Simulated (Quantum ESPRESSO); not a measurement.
# GaSb (F-43m): modes at Γ and the response to a field, part 3 of 4

Which modes does GaSb (F-43m) have at the zone centre?

Quantum ESPRESSO 7.5; DFT LDA, scalar-relativistic, plane waves, GBRV ultrasoft pseudopotentials.

So far. Step 6 (Modes with the sum rule): The rule moves no optical mode by more than 0.2 cm⁻¹. Step 7 (Modes along a direction of q (1 0 0)): The field moves one mode, from 227 to 233 cm⁻¹; the others stay.

The database entry behind the starting cell differs from later determinations by our own check (about 0.4 % long), so it need not match the best structure at ambient conditions.

### 9. Linear response at Γ, volume × 0.94

It starts from a fresh copy of the ground state of step 8.

Input file ph.in:

```
phonons
&INPUTPH
  prefix = 'x'
  outdir = './tmp'
  fildyn = 's.dyn'
  tr2_ph = 1.0d-18
  epsil  = .true.
/
0.000000000000 0.000000000000 0.000000000000
```

The run is started by

```bash
$ OMP_NUM_THREADS=1 mpirun -n 4 ph.x -nk 4 -in ph.in > ph.out
```

The program printed:

```text
[banners, grids, parts of the stress and lines that vanish by symmetry left out]
[banner, memory and clock lines left out]
Program PHONON v.7.5

     ./tmp/x.save/

     IMPORTANT: XC functional enforced from input :
     Exchange-correlation= PZ
                           (   1   1   0   0   0   0   0)
     Any further DFT definition will be discarded
     Please, verify this is what you really want

     G-vector sticks info

     Check: negative core charge=   -0.000001
     Reading collected, re-writing distributed wavefunctions in ./tmp/

     Number and degeneracy of irreps per q-point
       N         xq(1)         xq(2)         xq(3)   N irreps
       1   0.000000000   0.000000000   0.000000000       2
        3   3

     Calculation of q =    0.0000000   0.0000000   0.0000000

     phonons

     bravais-lattice index     =            2
     lattice parameter (alat)  =      11.1944  a.u.
     unit-cell volume          =     350.7091 (a.u.)^3
     number of atoms/cell      =            2
     number of atomic types    =            2
     kinetic-energy cut-off    =      50.0000  Ry
     charge density cut-off    =     400.0000  Ry
     convergence threshold     =      1.0E-18
     beta                      =       0.7000
     number of iterations used =            4
     Exchange-correlation= PZ
                           (   1   1   0   0   0   0   0)

     celldm(1)=   11.19444  celldm(2)=    0.00000  celldm(3)=    0.00000
     celldm(4)=    0.00000  celldm(5)=    0.00000  celldm(6)=    0.00000

     crystal axes: (cart. coord. in units of alat)
               a(1) = ( -0.5000  0.0000  0.5000 )
               a(2) = (  0.0000  0.5000  0.5000 )
               a(3) = ( -0.5000  0.5000  0.0000 )

     reciprocal axes: (cart. coord. in units 2 pi/alat)
               b(1) = ( -1.0000 -1.0000  1.0000 )
               b(2) = (  1.0000  1.0000  1.0000 )
               b(3) = ( -1.0000  1.0000 -1.0000 )

     Atoms inside the unit cell:

     Cartesian axes

     site n.  atom      mass           positions (alat units)
        1  Ga     69.7230   tau(    1) = (    0.00000    0.00000    0.00000  )
        2  Sb    121.7600   tau(    2) = (   -0.25000    0.25000    0.25000  )

     Computing dynamical matrix for
                    q = (   0.0000000   0.0000000   0.0000000 )

     25 Sym.Ops. (with q -> -q+G )

     G cutoff = 1269.7111  (  47447 G-vectors)     FFT grid: ( 54, 54, 54)
     G cutoff =  634.8555  (  16625 G-vectors)  smooth grid: ( 36, 36, 36)
     number of k points=    60
                       cart. coord. in units 2pi/alat
        k(    1) = (  -0.0625000   0.0625000   0.0625000), wk =   0.0078125
        k(    2) = (  -0.1875000   0.1875000  -0.0625000), wk =   0.0234375
        k(    3) = (  -0.3125000   0.3125000  -0.1875000), wk =   0.0234375
        [... further k-points left out ...]

     PseudoPot. # 1 for Ga read from file:
     ./pseudo/Ga.upf
     Pseudo is Ultrasoft + core correction, Zval = 19.0
     Using radial grid of  871 points,  6 beta functions with:
                l(1) =   0
                l(2) =   0
                l(3) =   1
                l(4) =   1
                l(5) =   2
                l(6) =   2
     Q(r) pseudized with  8 coefficients,  rinner =    1.250   1.250   1.250
                                                       1.250   1.250

     PseudoPot. # 2 for Sb read from file:
     ./pseudo/Sb.upf
     Pseudo is Ultrasoft + core correction, Zval = 15.0
     Using radial grid of  891 points,  6 beta functions with:
                l(1) =   0
                l(2) =   0
                l(3) =   1
                l(4) =   1
                l(5) =   2
                l(6) =   2
     Q(r) pseudized with  8 coefficients,  rinner =    1.350   1.350   1.350
                                                       1.350   1.350

     Mode symmetry, T_d (-43m)  point group:

     Electric field:
     Dielectric constant
     Born effective charges as d Force / d E

     Atomic displacements:
     There are    2 irreducible representations

     Representation     1      3 modes -  To be done

     Representation     2      3 modes -  To be done

     Alpha used in Ewald sum =   2.8000

     Electric Fields Calculation

      iter #   1   av.it.:   9.1
      thresh= 1.000E-02 alpha_mix =  0.700 |ddv_scf|^2 =  5.774E-08

      iter #   2   av.it.:  21.7
      thresh= 2.403E-05 alpha_mix =  0.700 |ddv_scf|^2 =  3.693E-09

      iter #   3   av.it.:  21.2
      thresh= 6.077E-06 alpha_mix =  0.700 |ddv_scf|^2 =  6.165E-11

      iter #   4   av.it.:  21.8
      thresh= 7.852E-07 alpha_mix =  0.700 |ddv_scf|^2 =  1.198E-12

      iter #   5   av.it.:  20.8
      thresh= 1.094E-07 alpha_mix =  0.700 |ddv_scf|^2 =  4.078E-14

      iter #   6   av.it.:  21.4
      thresh= 2.019E-08 alpha_mix =  0.700 |ddv_scf|^2 =  6.354E-17

      iter #   7   av.it.:  22.2
      thresh= 7.971E-10 alpha_mix =  0.700 |ddv_scf|^2 =  3.863E-18

      iter #   8   av.it.:  22.3
      thresh= 1.965E-10 alpha_mix =  0.700 |ddv_scf|^2 =  2.369E-20

     End of electric fields calculation

          Dielectric constant in cartesian axis

          (      16.530643256      -0.000000000      -0.000000000 )
          (      -0.000000000      16.530643256       0.000000000 )
          (      -0.000000000       0.000000000      16.530643256 )

          Effective charges (d Force / dE) in cartesian axis without acoustic sum rule applied (asr)

           atom    1  Ga    Mean Z*:        1.50208
      Ex  (        1.50208        0.00000        0.00000 )
      Ey  (        0.00000        1.50208       -0.00000 )
      Ez  (       -0.00000       -0.00000        1.50208 )
           atom    2  Sb    Mean Z*:       -1.50891
      Ex  (       -1.50891        0.00000        0.00000 )
      Ey  (       -0.00000       -1.50891        0.00000 )
      Ez  (        0.00000       -0.00000       -1.50891 )

          Effective charges Sum: Mean:       -0.00683
             -0.00683        0.00000        0.00000
              0.00000       -0.00683       -0.00000
              0.00000       -0.00000       -0.00683

          Effective charges (d Force / dE) in cartesian axis with asr applied:
           atom    1  Ga    Mean Z*:        1.50549
      E*x (        1.50549       -0.00000        0.00000 )
      E*y (        0.00000        1.50549       -0.00000 )
      E*z (       -0.00000       -0.00000        1.50549 )
           atom    2  Sb    Mean Z*:       -1.50549
      E*x (       -1.50549        0.00000       -0.00000 )
      E*y (       -0.00000       -1.50549        0.00000 )
      E*z (        0.00000        0.00000       -1.50549 )

     Representation #   1 modes #   1   2   3

     Self-consistent Calculation

      iter #   1   av.it.:  10.9
      thresh= 1.000E-02 alpha_mix =  0.700 |ddv_scf|^2 =  1.295E-06

      iter #   2   av.it.:  21.7
      thresh= 1.138E-04 alpha_mix =  0.700 |ddv_scf|^2 =  1.530E-07

      iter #   3   av.it.:  21.4
      thresh= 3.911E-05 alpha_mix =  0.700 |ddv_scf|^2 =  1.764E-10

      iter #   4   av.it.:  22.3
      thresh= 1.328E-06 alpha_mix =  0.700 |ddv_scf|^2 =  2.409E-12

      iter #   5   av.it.:  22.6
      thresh= 1.552E-07 alpha_mix =  0.700 |ddv_scf|^2 =  9.100E-14

      iter #   6   av.it.:  22.7
      thresh= 3.017E-08 alpha_mix =  0.700 |ddv_scf|^2 =  1.166E-15

[...]
End of self-consistent calculation

     Convergence has been achieved

     Representation #   2 modes #   4   5   6

     Self-consistent Calculation

[...]
iter #   3   av.it.:  22.1
      thresh= 3.754E-05 alpha_mix =  0.700 |ddv_scf|^2 =  1.855E-09

      iter #   4   av.it.:  22.8
      thresh= 4.307E-06 alpha_mix =  0.700 |ddv_scf|^2 =  6.084E-12

      iter #   5   av.it.:  22.8
      thresh= 2.467E-07 alpha_mix =  0.700 |ddv_scf|^2 =  1.223E-13

      iter #   6   av.it.:  22.7
      thresh= 3.497E-08 alpha_mix =  0.700 |ddv_scf|^2 =  8.296E-15

      iter #   7   av.it.:  22.2
      thresh= 9.108E-09 alpha_mix =  0.700 |ddv_scf|^2 =  4.276E-16

      iter #   8   av.it.:  22.5
      thresh= 2.068E-09 alpha_mix =  0.700 |ddv_scf|^2 =  3.330E-18

      iter #   9   av.it.:  22.8
      thresh= 1.825E-10 alpha_mix =  0.700 |ddv_scf|^2 =  3.015E-20

     End of self-consistent calculation

     Convergence has been achieved

     Number of q in the star =    1
     List of q in the star:
          1   0.000000000   0.000000000   0.000000000

          Dielectric constant in cartesian axis

          (      16.530643256      -0.000000000      -0.000000000 )
          (      -0.000000000      16.530643256       0.000000000 )
          (      -0.000000000       0.000000000      16.530643256 )

          Effective charges (d Force / dE) in cartesian axis without acoustic sum rule applied (asr)

           atom    1  Ga    Mean Z*:        1.50208
      Ex  (        1.50208        0.00000        0.00000 )
      Ey  (        0.00000        1.50208       -0.00000 )
      Ez  (       -0.00000       -0.00000        1.50208 )
           atom    2  Sb    Mean Z*:       -1.50891
      Ex  (       -1.50891        0.00000        0.00000 )
      Ey  (       -0.00000       -1.50891        0.00000 )
      Ez  (        0.00000       -0.00000       -1.50891 )

          Effective charges Sum: Mean:       -0.00683
             -0.00683        0.00000        0.00000
              0.00000       -0.00683       -0.00000
              0.00000       -0.00000       -0.00683

          Effective charges (d Force / dE) in cartesian axis with asr applied:
           atom    1  Ga    Mean Z*:        1.50549
      E*x (        1.50549       -0.00000        0.00000 )
      E*y (        0.00000        1.50549       -0.00000 )
      E*z (       -0.00000       -0.00000        1.50549 )
           atom    2  Sb    Mean Z*:       -1.50549
      E*x (       -1.50549        0.00000       -0.00000 )
      E*y (       -0.00000       -1.50549        0.00000 )
      E*z (        0.00000        0.00000       -1.50549 )

     Diagonalizing the dynamical matrix

     q = (    0.000000000   0.000000000   0.000000000 )

 **************************************************************************
     freq (    1) =      -0.234823 [THz] =      -7.832855 [cm-1]
     freq (    2) =      -0.234823 [THz] =      -7.832855 [cm-1]
     freq (    3) =      -0.234823 [THz] =      -7.832855 [cm-1]
     freq (    4) =       7.329599 [THz] =     244.489090 [cm-1]
     freq (    5) =       7.329599 [THz] =     244.489090 [cm-1]
     freq (    6) =       7.329599 [THz] =     244.489090 [cm-1]
 **************************************************************************

     Mode symmetry, T_d (-43m)  point group:

     freq (   1-   3) =         -7.8  [cm-1]   --> T_2  G_15 P_4   I+R
     freq (   4-   6) =        244.5  [cm-1]   --> T_2  G_15 P_4   I+R
```

Run time: 8 min. Hardware: 4 MPI ranks of Arm Neoverse V2, shared host.

Numbers from this step:

- miss of the charge sum rule: 0.006830 e
- largest acoustic frequency at the zone centre before the sum rule: -7.83 cm⁻¹
- highest optical zone-centre mode (no LO-TO term): 244.5 cm⁻¹
- lowest optical zone-centre mode: 244.5 cm⁻¹
- mean high-frequency dielectric constant: 16.53
- largest Born charge in size (third of the trace): 1.509 e

Born charge (rows field, columns displacement), before the sum rule (e), principal values of the symmetric part by kind of site:

```tsv
atom	atoms with these values	low	middle	high	mean
Ga1	1	1.50	1.50	1.50	1.50
Sb2	1	-1.51	-1.51	-1.51	-1.51
```

In full for Ga1:

```
1.50 0.00 0.00
0.00 1.50 0.00
0.00 0.00 1.50
```

High-frequency dielectric tensor:

```
16.53  0.00  0.00
 0.00 16.53  0.00
 0.00  0.00 16.53
```

The highest optical mode without the LO-TO term lies at 244.5 cm⁻¹.

### 10. Self-consistent run for the response, volume × 0.97

Input file scf.in:

```
&CONTROL
  calculation = 'scf'
  prefix      = 'x'
  outdir      = './tmp'
  pseudo_dir  = './pseudo'
  tprnfor     = .true.
  tstress     = .true.
/
&SYSTEM
  ibrav       = 2
  celldm(1)   = 11.31228376
  nat         = 2
  ntyp        = 2
  ecutwfc     = 50.0
  ecutrho     = 400.0
  occupations = 'fixed'
  nbnd        = 19
/
&ELECTRONS
  conv_thr         = 1.0d-12
  mixing_beta      = 0.7
  electron_maxstep = 100
/
ATOMIC_SPECIES
 Ga     69.7230  Ga.upf
 Sb    121.7600  Sb.upf
ATOMIC_POSITIONS crystal
 Ga     0.000000000   0.000000000   0.000000000
 Sb     0.250000000   0.250000000   0.250000000
K_POINTS automatic
 8 8 8 1 1 1
```

The run is started by

```bash
$ OMP_NUM_THREADS=1 mpirun -n 4 pw.x -nk 4 -in scf.in > scf.out
```

The program printed:

```text
[banners, grids, parts of the stress and lines that vanish by symmetry left out]
[banner, memory and clock lines left out]
Program PWSCF v.7.5

[...]
kinetic-energy cutoff     =      50.0000  Ry
     charge density cutoff     =     400.0000  Ry
     scf convergence threshold =      1.0E-12
[...]
Exchange-correlation=  SLA  PZ   NOGX NOGC
                           (   1   1   0   0   0   0   0)
[...]
24 Sym. Ops. (no inversion) found
[...]
number of k points=    60
[...]
End of self-consistent calculation
[...]
highest occupied, lowest unoccupied level (ev):     8.7632    9.2998
!    total energy              =    -599.56210011 Ry
[...]
convergence has been achieved in  21 iterations
[...]
atom    1 type  1   force =     0.00000000    0.00000000   -0.00000000
     atom    2 type  2   force =     0.00000000    0.00000000    0.00000000
     Total force =     0.000000     Total SCF correction =     0.000000
[...]
total   stress  (Ry/bohr**3)                   (kbar)     P=       17.67
[...]
XML data file, charge density, pseudopotentials, collected wavefunctions
```

The job ended after 27 s (4 MPI ranks).

Numbers from this step:

```yaml
volume_per_atom: 26.81 Å³
pressure: 1.767 GPa
gap_on_the_k_mesh: 0.5366 eV
```

### 11. Linear response at Γ, volume × 0.97

It starts from a fresh copy of the ground state of step 10.

ph.in is that of step 9.

The run is started by

```bash
$ OMP_NUM_THREADS=1 mpirun -n 4 ph.x -nk 4 -in ph.in > ph.out
```

The program printed:

```text
[banners, grids, parts of the stress and lines that vanish by symmetry left out]
[banner, memory and clock lines left out]
Program PHONON v.7.5

[...]
Exchange-correlation= PZ
                           (   1   1   0   0   0   0   0)
[...]
kinetic-energy cut-off    =      50.0000  Ry
     charge density cut-off    =     400.0000  Ry
     convergence threshold     =      1.0E-18
[...]
Exchange-correlation= PZ
                           (   1   1   0   0   0   0   0)
[...]
q = (   0.0000000   0.0000000   0.0000000 )
     25 Sym.Ops. (with q -> -q+G )
     G cutoff = 1296.5845  (  48869 G-vectors)     FFT grid: ( 54, 54, 54)
     G cutoff =  648.2923  (  17261 G-vectors)  smooth grid: ( 40, 40, 40)
     number of k points=    60
[...]
Mode symmetry, T_d (-43m)  point group:
[...]
Dielectric constant
[...]
End of electric fields calculation
          Dielectric constant in cartesian axis
[...]
Ey  (       -0.00000        1.58478        0.00000 )
      Ez  (       -0.00000        0.00000        1.58478 )
           atom    2  Sb    Mean Z*:       -1.59425
      Ex  (       -1.59425       -0.00000        0.00000 )
      Ey  (       -0.00000       -1.59425        0.00000 )
      Ez  (        0.00000        0.00000       -1.59425 )
          Effective charges Sum: Mean:       -0.00948
[...]
Effective charges (d Force / dE) in cartesian axis with asr applied:
           atom    1  Ga    Mean Z*:        1.58952
[...]
atom    2  Sb    Mean Z*:       -1.58952
[...]
q = (    0.000000000   0.000000000   0.000000000 )
[...]
freq (    1) =      -0.242302 [THz] =      -8.082320 [cm-1]
     freq (    2) =      -0.242302 [THz] =      -8.082320 [cm-1]
     freq (    3) =      -0.242302 [THz] =      -8.082320 [cm-1]
     freq (    4) =       7.053048 [THz] =     235.264357 [cm-1]
     freq (    5) =       7.053048 [THz] =     235.264357 [cm-1]
     freq (    6) =       7.053048 [THz] =     235.264357 [cm-1]
[...]
Mode symmetry, T_d (-43m)  point group:
     freq (   1-   3) =         -8.1  [cm-1]   --> T_2  G_15 P_4   I+R
     freq (   4-   6) =        235.3  [cm-1]   --> T_2  G_15 P_4   I+R
```

It took 9.3 min on 4 MPI ranks.

Read from the output:

```
miss of the charge sum rule                                       : 0.009470 e
largest acoustic frequency at the zone centre before the sum rule : -8.08 cm⁻¹
highest optical zone-centre mode (no LO-TO term)                  : 235.3 cm⁻¹
lowest optical zone-centre mode                                   : 235.3 cm⁻¹
mean high-frequency dielectric constant                           : 17.65
largest Born charge in size (third of the trace)                  : 1.594 e
```

Born charge (rows field, columns displacement), before the sum rule (e), principal values of the symmetric part by kind of site:

```tsv
atom	atoms with these values	low	middle	high	mean
Ga1	1	1.58	1.58	1.58	1.58
Sb2	1	-1.59	-1.59	-1.59	-1.59
```

In full for Ga1:

```
1.58 0.00 0.00
0.00 1.58 0.00
0.00 0.00 1.58
```

The highest optical mode without the LO-TO term lies at 235.3 cm⁻¹, -9.2 from the run before.

### 12. Self-consistent run for the response, volume × 1.03

Edit scf.in of step 10 so:

```diff
@@ -10,3 +10,3 @@
   ibrav       = 2
-  celldm(1)   = 11.31228376
+  celldm(1)   = 11.54087633
   nat         = 2
```

The run is started by

```bash
$ OMP_NUM_THREADS=1 mpirun -n 4 pw.x -nk 4 -in scf.in > scf.out
```

The program printed:

```text
[banners, grids, parts of the stress and lines that vanish by symmetry left out]
[banner, memory and clock lines left out]
Program PWSCF v.7.5

[...]
kinetic-energy cutoff     =      50.0000  Ry
     charge density cutoff     =     400.0000  Ry
     scf convergence threshold =      1.0E-12
[...]
Exchange-correlation=  SLA  PZ   NOGX NOGC
                           (   1   1   0   0   0   0   0)
[...]
24 Sym. Ops. (no inversion) found
[...]
number of k points=    60
[...]
End of self-consistent calculation
[...]
highest occupied, lowest unoccupied level (ev):     7.9283    8.3243
!    total energy              =    -599.56237789 Ry
[...]
convergence has been achieved in  20 iterations
[...]
atom    1 type  1   force =    -0.00000000   -0.00000000    0.00000000
     atom    2 type  2   force =    -0.00000000    0.00000000   -0.00000000
     Total force =     0.000000     Total SCF correction =     0.000000
[...]
total   stress  (Ry/bohr**3)                   (kbar)     P=      -16.20
[...]
XML data file, charge density, pseudopotentials, collected wavefunctions
```

Wall time 28 s (4 MPI ranks); 1.8 min of CPU time.

This step gave:

```yaml
volume_per_atom: 28.47 Å³
pressure: -1.620 GPa
gap_on_the_k_mesh: 0.3960 eV
```

(Continued in part 4 of 4.)

[Host names and launcher messages were left out of these logs when they were recorded.]

[Logs are printed without paths, hosts, clocks, repeated set-up lines and the standing remarks that a program may print on its own settings, such as how far it seeks lower states.]

[Hosts, paths, dates, database ids (printed as entryN), source tags and the programs' standing remarks are cut or masked in the printed files.]
